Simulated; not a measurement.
# YAs in the rocksalt structure

Computed with an electronic-structure code (plane waves, PAW, 420 eV cutoff): PBEsol, scalar-relativistic, no spin polarisation, Γ-centred 10×10×10 mesh, 0.05 eV Gaussian smearing. The datasets are the program's generated set soft_2.

```
CELL_PARAMETERS angstrom
0.00000 2.87426 2.87426
2.87426 0.00000 2.87426
2.87426 2.87426 0.00000
ATOMIC_POSITIONS crystal
Y 0.50000 0.50000 0.50000
As 0.00000 0.00000 0.00000
```

The start was a prototype's sites filled with these elements; the Crystallography Open Database holds the compound in this structure.

```
Space group                          : Fm-3m (No. 225)
Volume                               : 23.75 Å³/atom
Band gap                             : zero (metallic)
Density of states at the Fermi level : 0.10 states/(eV·atom)
Bulk modulus (Birch–Murnaghan)       : 82 GPa
Pressure derivative B0′              : 4.5
```

Estimate the formation energy from the elements (0 K, uncorrected) at this level of theory (PBEsol).

-1.59 eV/atom.

Formal charges Y³⁺, As³⁻ balance and leave closed shells on every ion, yet the run finds no gap: the anions' valence bands overlap the cations' empty bands by 1.1 eV on the mesh. A better functional would shrink the overlap, but with one this large it would likely leave a semimetal or metal.

**The experiment.** The Crystallography Open Database holds a cell as deposited of cubic YAs (space group Fm-3m), temperature not stated (1963): a = 5.786 Å, 24.21 Å³/atom.

**Comparison.** The computed cell (5.749 Å, 23.75 Å³/atom) differs from the database's by −1.9 % in volume, about −0.6 % in length. PBEsol was built to cure PBE's overestimate of volumes, and the static lattice lacks thermal expansion.

Time and hardware: 5 of the runs behind this (PBEsol single point; inputs of 2 atoms) took 1.1 to 2.8 s of wall time each (median 1.1 s), on 4 threads (processor not recorded). The program was a development build.
